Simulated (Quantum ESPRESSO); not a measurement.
Runs of Quantum ESPRESSO 7.5 on TePd. Symmetry: Pm-3m, No. 221, cubic system. The conventional cell has a = 3.631 Å, b = 3.631 Å, c = 3.631 Å, α = 90.00°, β = 90.00°, γ = 90.00°. Around Pd (site symmetry m-3m) lie 8 Te at 3.14 Å. Around Te (site symmetry m-3m) lie 8 Pd at 3.14 Å. Measurements of this composition are mostly on another form, of space group No. 194.

```tsv
level	U	mixing beta	gap on the mesh (eV)	pressure (GPa)
PBE+U	Pd d U = 2 eV	0.3	none	-10.1
PBE	-	0.5	none	-10.4
PBE+U	Pd d U = 6 eV	0.3	none	(a)
PBE+U	Pd d U = 5 eV	0.3	none	-9.4
PBE+U	Pd d U = 8 eV	0.3	none	(b)
```

Alike in all rows: task single point; potentials or basis SSSP 1.3 efficiency PBE; no spin polarisation; cell as given; k mesh 7 × 7 × 7; cutoff (eV) 816; smearing fermi-dirac 0.05 eV.

Task: Fill in the values left out.

Result: (a) -9.1; (b) -8.4.

Caveats: U without spin polarisation on a metal has little footing (some runs); the U is typed as a test and isn't derived for this compound (some runs).

A k mesh can miss the band edges, and the runs leave out spin-orbit coupling on Pd, Te.

A gap of «none» marks a metal or a gap under the smearing width.

Wall time of the runs with 2 atoms in the input: PBE single point, 17 s; PBE+U single point (4 runs), 20 to 23 s each. They ran on one thread of Arm Neoverse V2. Launch command of the longest: `OMP_NUM_THREADS=1 pw.x -in pw.in > pw.out`. The times give a sense of scale, and aren't a controlled comparison. The hosts were shared with other jobs, which can slow a run.
